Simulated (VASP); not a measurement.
# Sc (Im-3m) in VASP: a series of runs

The runs below take Sc through electric field gradients, with LDA, r2SCAN.

Everything below comes from runs of VASP 6.6.1. Logs are shortened: lines on timing, memory, paths and dates and some standing lists are left out, and cuts for length are marked.

## (1) Starting point

Symmetry: Im-3m, No. 229, cubic system. Conventional cell: a = 3.677 Å, b = 3.677 Å, c = 3.677 Å, α = 90.00°, β = 90.00°, γ = 90.00°. Sc (site symmetry m-3m) has 8 Sc at 3.18 Å as nearest neighbours.

This isn't the form of Sc at room conditions, which is hcp.

## (2) Electric field gradients, LDA

INCAR reads:

```
PREC = Accurate
ENCUT = 520
EDIFF = 1E-8
ISMEAR = -1
SIGMA = 0.05
LREAL = False
LASPH = True
NELM = 100
ALGO = Fast
ISIF = 2
LWAVE = False
LCHARG = False
LEFG = True
NBANDS = 12
```

KPOINTS reads:

```
regular mesh
0
Gamma
  13 13 13
```

POSCAR reads:

```
Sc
1.0
   -1.8387250820      1.8387250820      1.8387250820
    1.8387250820     -1.8387250820      1.8387250820
    1.8387250820      1.8387250820     -1.8387250820
Sc
1
Direct
    0.0000000000      0.0000000000      0.0000000000
```

Potentials or basis: VASP PAW LDA potentials, release 64 (Sc_sv).

Started as:

```
> cat potpaw_LDA.64/Sc_sv/POTCAR > POTCAR
> mpirun -np 1 vasp_std > vasp.out
```

OUTCAR:

```text
PREC = Accurate
   ENCUT = 520
   EDIFF = 1E-8
   ISMEAR = -1
   LREAL = False
   LASPH = True
   NELM = 100
   ISIF = 2

 ion  position               nearest neighbor table
   1  0.000  0.000  0.000-

  LATTYP: Found a body centered cubic cell.
 ALAT       =     3.6774501640

  Lattice vectors:

 A1 = (  -1.8387250820,   1.8387250820,   1.8387250820)
 A2 = (   1.8387250820,  -1.8387250820,   1.8387250820)
 A3 = (   1.8387250820,   1.8387250820,  -1.8387250820)

Analysis of symmetry for initial positions (statically):
=====================================================================
 Subroutine PRICEL returns:
 Original cell was already a primitive cell.

 Routine SETGRP: Setting up the symmetry group for a
 body centered cubic supercell.

 Subroutine GETGRP returns: Found 48 space group operations
 (whereof 48 operations were pure point group operations)
 out of a pool of 48 trial point group operations.

The static configuration has the point symmetry O_h .

Analysis of symmetry for dynamics (positions and initial velocities):
=====================================================================
 Subroutine PRICEL returns:
 Original cell was already a primitive cell.

 Routine SETGRP: Setting up the symmetry group for a
 body centered cubic supercell.

 Subroutine GETGRP returns: Found 48 space group operations
 (whereof 48 operations were pure point group operations)
 out of a pool of 48 trial point group operations.

The dynamic configuration has the point symmetry O_h .

 Subroutine INISYM returns: Found 48 space group operations
 (whereof 48 operations are pure point group operations),
 and found     1 'primitive' translations

----------------------------------------------------------------------------------------

                                     Primitive cell

  volume of cell :      24.8663

  direct lattice vectors                    reciprocal lattice vectors
    -1.838725082  1.838725082  1.838725082     0.000000000  0.271927546  0.271927546
     1.838725082 -1.838725082  1.838725082     0.271927546  0.000000000  0.271927546
     1.838725082  1.838725082 -1.838725082     0.271927546  0.271927546  0.000000000

  length of vectors
     3.184765263  3.184765263  3.184765263     0.384563624  0.384563624  0.384563624

  position of ions in fractional coordinates (direct lattice)
     0.000000000  0.000000000  0.000000000

  ion indices of the primitive-cell ions
   primitive index   ion index
                 1           1

----------------------------------------------------------------------------------------

 KPOINTS: regular mesh

Automatic generation of k-mesh.
 Grid dimensions read from file:
 generate k-points for:   13   13   13

 Generating k-lattice:

  Cartesian coordinates                     Fractional coordinates (reciprocal lattice)
     0.000000000  0.020917504  0.020917504     0.076923077  0.000000000  0.000000000
     0.020917504  0.000000000  0.020917504     0.000000000  0.076923077  0.000000000
     0.020917504  0.020917504  0.000000000     0.000000000  0.000000000  0.076923077

  Length of vectors
     0.029581817  0.029581817  0.029581817

  Shift w.r.t. Gamma in fractional coordinates (k-lattice)
     0.000000000  0.000000000  0.000000000

 Subroutine IBZKPT returns following result:
 ===========================================

 Found     84 irreducible k-points:

 Following reciprocal coordinates:
            Coordinates               Weight
  0.000000  0.000000  0.000000      1.000000
  0.076923  0.000000  0.000000     12.000000
  0.153846  0.000000  0.000000     12.000000
  0.230769  0.000000  0.000000     12.000000
  0.307692  0.000000  0.000000     12.000000
  0.384615  0.000000  0.000000     12.000000
[... 16 lines left out ...]
  0.153846  0.076923  0.076923     24.000000
  0.230769  0.076923  0.076923     24.000000
 [... further k-points ...]
   k-points           NKPTS =     84   k-points in BZ     NKDIM =     84   number of bands    NBANDS=     12
   number of dos      NEDOS =    301   number of ions     NIONS =      1
   total plane-waves  NPLWV =  13824
   dimension x,y,z NGX =    24 NGY =   24 NGZ =   24
   dimension x,y,z NGXF=    48 NGYF=   48 NGZF=   48
   ions per type =               1
   NGX,Y,Z   is equivalent  to a cutoff of  12.53, 12.53, 12.53 a.u.
   NGXF,Y,Z  is equivalent  to a cutoff of  25.06, 25.06, 25.06 a.u.
 SYSTEM =  unknown system
   PREC   = accura    normal or accurate (medium, high low for compatibility)
   ISTART =      0    job   : 0-new  1-cont  2-samecut
   ICHARG =      2    charge: 1-file 2-atom 10-const
   ISPIN  =      1    spin polarized calculation?
   LNONCOLLINEAR =      F non collinear calculations
   LSORBIT =      F    spin-orbit coupling
   LASPH  =      T    aspherical Exc in radial PAW
   ENCUT  =  520.0 eV  38.22 Ry    6.18 a.u.   5.92  5.92  5.92*2*pi/ulx,y,z
   NELM   =    100;   NELMIN=  2; NELMDL= -5     # of ELM steps
   EDIFF  = 0.1E-07   stopping-criterion for ELM
   LREAL  =      F    real-space projection
   EDIFFG = 0.1E-06   stopping-criterion for IOM
   NSW    =      0    number of steps for IOM
   IBRION =     -1    ionic relax: 0-MD 1-quasi-New 2-CG
   NFREE  =      0    steps in history (QN), initial steepest desc. (CG)
   ISIF   =      2    stress and relaxation
   ISYM   =      2    0-nonsym 1-usesym 2-fastsym
   POTIM  = 0.5000    time-step for ionic-motion
   TEBEG  =    0.0;   TEEND  =   0.0 temperature during run
   PSTRESS=    0.0 pullay stress
   NELECT =      11.0000    total number of electrons
   NUPDOWN=      -1.0000    fix difference up-down
   EMIN   =  10.00;   EMAX   =-10.00  energy-range for DOS
   EFERMI =   0.00;   METHOD = LEGACY
   ISMEAR =    -1;   SIGMA  =   0.05  broadening in eV -4-tet -1-fermi 0-gaus
   EFERMI_NEDOS =   21; number of points for ismear=-14 and -15
   IALGO  =     68    algorithm
   IMIX   =      4    mixing-type and parameters
     AMIX     =   0.40;   BMIX     =  1.00
     AMIX_MAG =   1.60;   BMIX_MAG =  1.00
  volume/ion in A,a.u.               =      24.87       167.81
  Fermi-wavevector in a.u.,A,eV,Ry     =   1.247390  2.357225 21.170418  1.555982
  Thomas-Fermi vector in A             =   2.381524
   LORBIT       =      0    0 simple, 1 ext, 2 COOP (PROOUT), +10 PAW based schemes
   GGA     = CA    functional components
   LHFCALC =     F    Hartree Fock is set to
   AEXX    =    0.0000 exact exchange contribution
   IVDW    =     0    specifies the selected vdW correction
   LEPSILON=     F    determine dielectric tensor
   LRPA    =     F    only Hartree local field effects (RPA)
 non-spin polarized calculation
 RMM-DIIS sequential band-by-band and
  energy-cutoff  :      520.00
  volume of cell :       24.87
 maximum number of plane-waves:       682
   NGX = 11   NGY = 11   NGZ = 11

 number of electron      11.0000001 magnetization

 Free energy of the ion-electron system (eV)
  ---------------------------------------------------
  ext. energy  EPLUGINS =         0.00000000
  ---------------------------------------------------
  free energy    TOTEN  =        -6.58176133 eV

  energy without entropy =       -6.55967928  energy(sigma->0) =       -6.57072030

 E-fermi :   3.5208     XC(G=0): -10.1121

 val. band max:        3.5039644728   @ k =   0.3077   0.2308   0.0769
 cond. band min:       3.5225723045   @ k =   0.3077   0.1538   0.0769
 fundamental gap:      0.0186078318
 Fermi energy:         3.5207500430

 k-point     1 :       0.0000    0.0000    0.0000
  band No.  band energies     occupation
      1     -45.4742      2.00000
      2     -24.2220      2.00000
      3     -24.2220      2.00000
      4     -24.2220      2.00000
      5      -1.6506      2.00000
      6       4.8858      0.00000
      7       4.8858      0.00000
      8       4.8858      0.00000
      9       6.3256      0.00000
     10       6.3256      0.00000
     11      17.6594      0.00000
     12      17.6594      0.00000
[... 331 lines left out ...]
 k-point    24 :       0.2308    0.0769    0.0769
  band No.  band energies     occupation
      1     -45.4271      2.00000
      2     -24.5038      2.00000
      3     -24.3075      2.00000
      4     -24.2425      2.00000
      5       0.7712      2.00000
      6       3.8875      0.00130
      7       3.9309      0.00055
      8       6.2332      0.00000
      9       6.4756      0.00000
     10       6.8917      0.00000
     11      13.1078      0.00000
     12      14.7881      0.00000

 [... further k-points ...]

------------------------ aborting loop because EDIFF is reached ----------------------------------------

  FORCE on cell =-STRESS in cart. coord.  units (eV):
  Direction    XX          YY          ZZ          XY          YZ          ZX
  --------------------------------------------------------------------------------------
  -------------------------------------------------------------------------------------
  Total       -0.7187363     -0.7187363     -0.7187363      0.0000000      0.0000000      0.0000000
  in kB      -46.3094640    -46.3094640    -46.3094640      0.0000000      0.0000000      0.0000000
  external PRESSURE =     -46.3094640 kB  Pullay stress =       0.0000000 kB

 VOLUME and BASIS-vectors are now :
 -----------------------------------------------------------------------------
  energy-cutoff  :      520.00
  volume of cell :       24.87
      direct lattice vectors                 reciprocal lattice vectors
    -1.838725082  1.838725082  1.838725082     0.000000000  0.271927546  0.271927546
     1.838725082 -1.838725082  1.838725082     0.271927546  0.000000000  0.271927546
     1.838725082  1.838725082 -1.838725082     0.271927546  0.271927546  0.000000000

 POSITION                                       TOTAL-FORCE (eV/Angst)
 -----------------------------------------------------------------------------------
      0.00000      0.00000      0.00000         0.000000      0.000000     -0.000000
 -----------------------------------------------------------------------------------
    total drift:                               -0.000000      0.000000      0.000000

  FREE ENERGIE OF THE ION-ELECTRON SYSTEM (eV)
  ---------------------------------------------------
  free  energy   TOTEN  =        -6.5817613262 eV

  energy  without entropy=       -6.5596792798  energy(sigma->0) =       -6.57072030

 Electric field gradients (V/A^2)
---------------------------------------------------------------------
 ion       V_xx      V_yy      V_zz      V_xy      V_xz      V_yz
---------------------------------------------------------------------
   1      -0.000    -0.000     0.000    -0.001    -0.001    -0.001
---------------------------------------------------------------------

 Electric field gradients after diagonalization (V/A^2)
 (convention: |V_zz| > |V_xx| > |V_yy|)
----------------------------------------------------------------------
 ion       V_xx      V_yy      V_zz     asymmetry (V_yy - V_xx)/ V_zz
----------------------------------------------------------------------
   1       0.001     0.001    -0.002       0.000
----------------------------------------------------------------------

           NMR quadrupolar parameters

 Cq : quadrupolar parameter    Cq=e*Q*V_zz/h
 eta: asymmetry parameters     (V_yy - V_xx)/ V_zz
 Q  : nuclear electric quadrupole moment in mb (millibarn)
----------------------------------------------------------------------
 ion       Cq(MHz)       eta       Q (mb)
----------------------------------------------------------------------
   1      -0.000       0.000       1.000
----------------------------------------------------------------------
```

Run time: 13 s. Hardware: 1 thread of AMD EPYC 9R45 (Zen 5), shared host; peak memory 0.11 GiB.

Results:

- Free energy: -6.5818 eV
- Pressure: -4.6 GPa
- Band gap on the k mesh: none (metal or under the smearing width)

Electric field gradients, principal values (V/Å²):
```csv
atom,Vxx,Vyy,Vzz
1 Sc,0.001,0.001,-0.002
```

## (3) Electric field gradients, r2SCAN

POSCAR is that of step 2.

INCAR.step1 reads:

```
SYSTEM = Sc
  PREC = Accurate
  ENCUT = 520
  ISMEAR = -1
  SIGMA = 0.05
  LREAL = .False.
  LASPH = .True.
  NELM = 100
  NBANDS = 12
  GGA = PE
  ALGO = Normal
  EDIFF = 1E-4
  LWAVE = .True.
  LCHARG = .False.
```

INCAR.step2 reads:

```
SYSTEM = Sc
  PREC = Accurate
  ENCUT = 520
  EDIFF = 1E-8
  ISMEAR = -1
  SIGMA = 0.05
  LREAL = .False.
  LASPH = .True.
  NELM = 100
  ALGO = Normal
  ISIF = 2
  LWAVE = .False.
  LCHARG = .False.
  METAGGA = R2SCAN
  LMIXTAU = .True.
  LEFG = .True.
  NBANDS = 12
  ISTART = 1
```

KPOINTS reads:

```
Automatic mesh
0
Gamma
  13 13 13
  0 0 0
```

Potentials or basis: VASP PAW PBE potentials, release 64 (Sc_sv).

Started as:

```
> cat potpaw_PBE.64/Sc_sv/POTCAR > POTCAR
> cp INCAR.step1 INCAR
> mpirun -np 1 vasp_std > vasp.out
> cp INCAR.step2 INCAR
> mpirun -np 1 vasp_std > vasp.out
```

OUTCAR:

```text
SYSTEM = Sc
   PREC = Accurate
   ENCUT = 520
   EDIFF = 1E-8
   ISMEAR = -1
   LREAL = .False.
   LASPH = .True.
   NELM = 100
   ISIF = 2
   METAGGA = R2SCAN
   ISTART = 1

 ion  position               nearest neighbor table
   1  0.000  0.000  0.000-

  LATTYP: Found a body centered cubic cell.
 ALAT       =     3.6774501640

  Lattice vectors:

 A1 = (  -1.8387250820,   1.8387250820,   1.8387250820)
 A2 = (   1.8387250820,  -1.8387250820,   1.8387250820)
 A3 = (   1.8387250820,   1.8387250820,  -1.8387250820)

Analysis of symmetry for initial positions (statically):
=====================================================================
 Subroutine PRICEL returns:
 Original cell was already a primitive cell.

 Routine SETGRP: Setting up the symmetry group for a
 body centered cubic supercell.

 Subroutine GETGRP returns: Found 48 space group operations
 (whereof 48 operations were pure point group operations)
[... 542 lines left out ...]
 -----------------------------------------------------------------------------
  energy-cutoff  :      520.00
  volume of cell :       24.87
      direct lattice vectors                 reciprocal lattice vectors
    -1.838725082  1.838725082  1.838725082     0.000000000  0.271927546  0.271927546
     1.838725082 -1.838725082  1.838725082     0.271927546  0.000000000  0.271927546
     1.838725082  1.838725082 -1.838725082     0.271927546  0.271927546  0.000000000

 POSITION                                       TOTAL-FORCE (eV/Angst)
 -----------------------------------------------------------------------------------
      0.00000      0.00000      0.00000         0.000000     -0.000000      0.000000
 -----------------------------------------------------------------------------------
    total drift:                               -0.000000      0.000000      0.000000

  FREE ENERGIE OF THE ION-ELECTRON SYSTEM (eV)
  ---------------------------------------------------
  free  energy   TOTEN  =       -11.2881435215 eV

  energy  without entropy=      -11.2691882935  energy(sigma->0) =      -11.27866591

 Electric field gradients (V/A^2)
---------------------------------------------------------------------
 ion       V_xx      V_yy      V_zz      V_xy      V_xz      V_yz
---------------------------------------------------------------------
   1       0.000     0.000     0.000    -0.001    -0.001    -0.001
---------------------------------------------------------------------

 Electric field gradients after diagonalization (V/A^2)
 (convention: |V_zz| > |V_xx| > |V_yy|)
----------------------------------------------------------------------
 ion       V_xx      V_yy      V_zz     asymmetry (V_yy - V_xx)/ V_zz
----------------------------------------------------------------------
   1       0.001     0.001    -0.002       0.000
----------------------------------------------------------------------

           NMR quadrupolar parameters

 Cq : quadrupolar parameter    Cq=e*Q*V_zz/h
 eta: asymmetry parameters     (V_yy - V_xx)/ V_zz
 Q  : nuclear electric quadrupole moment in mb (millibarn)
----------------------------------------------------------------------
 ion       Cq(MHz)       eta       Q (mb)
----------------------------------------------------------------------
   1      -0.000       0.000       1.000
----------------------------------------------------------------------
```

Wall time 53 s (1 thread of AMD EPYC 9R45 (Zen 5), shared host); peak memory 0.13 GiB.

What came out:

| Quantity | Value |
| --- | --- |
| Free energy | -11.2881 eV |
| Pressure | 0.7 GPa |
| Band gap on the k mesh | none (metal or under the smearing width) |

Levels at points of the mesh, in eV from the Fermi level:
```
           k point  band 3  band 4  band 5  band 6  band 7  band 8
(0.00, 0.00, 0.00)  -29.19  -29.19   -5.58    1.70    1.70    1.70
```

Electric field gradients, principal values (V/Å²):
```csv
atom,Vxx,Vyy,Vzz
1 Sc,0.001,0.001,-0.002
```

Caveat: the PAW data sets were made with another functional, which shifts forces and pressure a little.
